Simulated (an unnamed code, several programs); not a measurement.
MgCd2N2 (CaAl2Si2 type), relaxed with PBE in the unnamed code (plane waves, PAW): the symmetry is P-3m1 (No. 164, trigonal); conventional cell a = 3.470 Å, c = 6.879 Å, 14.34 Å³ an atom. Around Mg lie 6 N at 2.35 Å; around Cd lie 3 N at 2.27 Å; around N lie 3 Cd at 2.27 Å and 3 Mg at 2.35 Å. The cell was then scaled with its shape and fractional coordinates held, which makes it stiffer than a relaxed compression. No spin polarisation. The prototype was imposed, so other structures may be more stable.

```csv
V (Å³/atom),E (meV/atom)
13.483,18.68
14.343,0.00
14.774,3.85
15.204,14.72
```

(1) Pass a cubic E = c₀ + c₁u + c₂u² + c₃u³, with u = V − 14.451 Å³, through these points.

(2) Where is the minimum, and what bulk modulus follows?

(3) Predict the energy and the pressure at the withheld volume, 13.913 Å³.

Results:

(1) c₀ = 0.23, c₁ = +4.500, c₂ = 21.662, c₃ = -2.7651 (meV and Å³).

(2) dE/du = 0 at u = -0.102, so V₀ = 14.35 Å³. B = V₀ d²E/dV² = 14.35 × (2c₂ + 6c₃u) = 14.35 × 45.014 = 646 meV/Å³, and 1 meV/Å³ is 0.16022 GPa: 103 GPa. A third-order Birch-Murnaghan fit to all five points gives 14.35 Å³ and 103 GPa.

(3) With u = -0.538: E ≈ 4.51 meV and P = −dE/dV ≈ +3.40 GPa. The run gives 4.42 meV and, from its stress, +3.37 GPa.

Cost: 5 of the runs behind this (PBE single point; inputs of 5 atoms) took 2.6 to 3 s of wall time each (median 2.6 s), on 2 threads of Arm Neoverse V1. Launch command: `dft run input.yaml --threads 2 --pin off --max-ram 3686MiB --backend cpu --events-out ev --progress --plain --runs-dir out`. The hosts were shared, and the unnamed code was a development build.
